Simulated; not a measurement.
The calculation used an electronic-structure code, DFT PBE, scalar-relativistic, plane waves, PAW. All cells share a 420 eV cutoff and Γ-centred k meshes spaced at most about 0.3 Å⁻¹ (about 0.25 or finer for metals, 2π included). No spin polarisation.

Each guess is relaxed in cell and atoms at zero pressure, on a coarse mesh first where it starts far from rest and then on a converged one. The steps can't lower the symmetry of the start, but it can rise. Energies are static (0 K, no zero-point motion).

Two unrelaxed guesses for Ti₃Si₄Ni:

A. (collinear spin from parallel moments)

```yaml
crystal:
  lattice:
    - [3.23462, 0.00000, 0.00000]
    - [0.00000, 6.99693, 0.00000]
    - [0.00000, 0.00000, 5.02061]
  atoms:
    - { symbol: Ti, position: [0.50000, 0.50000, 0.34422] }
    - { symbol: Ti, position: [0.00000, 0.25000, 0.65578] }
    - { symbol: Ti, position: [0.00000, 0.75000, 0.65578] }
    - { symbol: Si, position: [0.50000, 0.50000, 0.84230] }
    - { symbol: Si, position: [0.50000, 0.00000, 0.84230] }
    - { symbol: Si, position: [0.00000, 0.25000, 0.15770] }
    - { symbol: Si, position: [0.00000, 0.75000, 0.15770] }
    - { symbol: Ni, position: [0.50000, 0.00000, 0.34422] }
```

B. (collinear spin from parallel moments)

```yaml
crystal:
  lattice:
    - [3.23462, -3.49847, 0.00000]
    - [3.23462, 3.49847, 0.00000]
    - [0.00000, 0.00000, 5.02061]
  atoms:
    - { symbol: Ti, position: [0.00000, 0.50000, 0.34422] }
    - { symbol: Ti, position: [0.50000, 0.00000, 0.34422] }
    - { symbol: Ti, position: [0.00000, 0.00000, 0.65578] }
    - { symbol: Si, position: [0.00000, 0.50000, 0.84230] }
    - { symbol: Si, position: [0.50000, 0.00000, 0.84230] }
    - { symbol: Si, position: [0.00000, 0.00000, 0.15770] }
    - { symbol: Si, position: [0.50000, 0.50000, 0.15770] }
    - { symbol: Ni, position: [0.50000, 0.50000, 0.65578] }
```

Question: Where do they end, and which end is lower?

Answer: A ends lower, by 42 meV/atom. A: Pmm2 at 14.2 Å³/atom → Pmm2 at 14.2 Å³/atom; B: Cmm2 at 14.2 Å³/atom → P4mm at 14.2 Å³/atom. Counting Si atoms around Ni and Ti (those within 1.25 times the shortest such distance or 1.15 times the sum of covalent radii; a plus sign parts nearer from farther groups), the end of A has Ti 6, Ni 5+1 and the end of B has Ti 6, Ni 6. End of A. Conventional cell: a = 3.400 Å, b = 6.324 Å, c = 5.273 Å. Ti on a site of symmetry mm2 is surrounded by 6 Si at 2.62–2.69 Å, 4 Ti at 2.75 Å, 2 Ni at 3.17 Å and 2 Ti at 3.40 Å; Si on a site of symmetry mm2 has 6 Ti at 2.62–2.68 Å, 4 Si at 2.77 Å, 2 Si at 3.16 Å and 2 Si at 3.40 Å; Ni is surrounded by 5 Si at 2.41–2.48 Å, 4 Ti at 2.78 Å, 1 Si at 2.86 Å and 2 Ti at 3.17 Å; 3 more sites not described. End of B. Conventional cell: a = 4.667 Å, c = 5.215 Å. Ti on a site of symmetry 2mm is surrounded by 6 Si at 2.60–2.67 Å, 2 Ti at 2.69 Å, 2 Ni at 2.78 Å and 4 Ti at 3.30 Å; around Si on a site of symmetry 2mm lie 2 Ni at 2.58 Å, 4 Ti at 2.60–2.66 Å, 4 Si at 2.67–2.72 Å and 4 Si at 3.30 Å; Ni is surrounded by 6 Si at 2.50–2.72 Å, 4 Ti at 2.78 Å and 4 Ti at 3.30 Å; 3 more sites not described.

Ends held by symmetry can be saddle points. Neither end is the lowest form computed: that has space group Pmm2 (No. 25) and lies 47 meV/atom below the better end. Some candidate types were left out of the draw beforehand, so a known form may be missing.
